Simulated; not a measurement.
TlI (zincblende), relaxed with r2SCAN in a plane-wave code. It is cubic, F-43m (No. 216); a = 7.887 Å in the conventional setting, 61.32 Å³ an atom. Tl is surrounded by 4 I at 3.42 Å; I is surrounded by 4 Tl at 3.42 Å.

The axes x, y and z are those of this cell:
```
Tl I
1.0
     0.00000    3.94330    3.94330
     3.94330    0.00000    3.94330
     3.94330    3.94330    0.00000
Tl I
1 1
Direct
  0.00000 0.00000 0.00000
  0.25000 0.25000 0.25000
```

Unstrained: With PBE the valence top lies at W and the conduction bottom at X, 2.626 eV higher; the smallest vertical gap, at X, is 2.803 eV. With r2SCAN the valence top lies at W and the conduction bottom at X, 2.951 eV higher; the smallest vertical gap, at X, is 3.133 eV. The HSE06 gap is indirect, 3.317 eV (W to X), below the direct gap of 3.503 eV at X. Meshes: PBE 6×6×6, r2SCAN 6×6×6, HSE06 4×4×4. Strains are changes of length per length. After each strain the atoms were relaxed again with r2SCAN in this cell and within any symmetry left, so distortions that break it or need a larger cell weren't tested; points keep the names that they have in the unstrained zone. Under uniaxial strain the other axes carry as much stress as the strained one: the cell is very soft in shear and may be mechanically unstable. The calculation is spin-unpolarised, and the structure need not be a phase that has been made.

Problem. Apply isotropic -4.95 % on every length. How far does the gap move, against the unstrained cell?

Solution. PBE: the gap goes from 2.626 to 2.264 eV (-0.361 eV). r2SCAN: the gap goes from 2.951 to 2.532 eV (-0.419 eV). HSE06: the gap goes from 3.317 to 2.886 eV (-0.431 eV). The r2SCAN energy rises by 51.3 meV an atom.

Problem. Apply uniaxial +4.56 % along x, other directions held. How far does the gap move, against the unstrained cell?

Solution. PBE: the gap goes from 2.626 to 2.668 eV (+0.042 eV); the edges go from W → X to (0.229, -1/2, -0.271) → X. r2SCAN: the gap goes from 2.951 to 3.004 eV (+0.053 eV); the edges go from W → X to (0.229, -1/2, -0.271) → X. HSE06: the gap goes from 3.317 to 3.375 eV (+0.057 eV); the edges go from W → X to (0.229, -1/2, -0.271) → X. The r2SCAN energy rises by 3.8 meV an atom.

Problem. Apply uniaxial -0.33 % along z, other directions held. How far does the gap move, against the unstrained cell?

Solution. PBE: the gap goes from 2.626 to 2.615 eV (-0.011 eV). r2SCAN: the gap goes from 2.951 to 2.938 eV (-0.013 eV). HSE06: the gap goes from 3.317 to 3.304 eV (-0.013 eV). The r2SCAN energy rises by 0.0 meV an atom.

Spin-orbit coupling is left out; in compounds of Pb, Bi, Tl or Hg it can lower a gap by up to about 1 eV, split its edges or invert the bands.

Where an edge lies off the special points, it is a point of the mesh or the k point where a search put PBE's edge or least direct gap, reused for the other functionals, whose own edges may lie a little apart.

Coordinates of k points refer to the reciprocal vectors of the primitive cell of the runs.

The meshes of the hybrids are coarse, so their gaps aren't converged to the digits shown.

For some runs the program warns that the potential is rough where the density is thin, which bears on the empty states there.

Wall time of the runs with 2 atoms in the input: PBE single point (4 runs), 0.58 to 4.6 s each; r2SCAN single point (4 runs), 1.4 to 9.8 s each; HSE06 single point (4 runs), 18 to 88 s each. They ran on 4 threads of AMD EPYC 9R45 (Zen 5) or Arm Neoverse N1. Launch command of the longest: `dft run input.yaml --threads 4 --pin off --max-ram 3686MiB --backend cpu --events-out ev --progress --plain --runs-dir out`. This isn't a like-for-like benchmark. The hosts were shared, and the program was a development build.
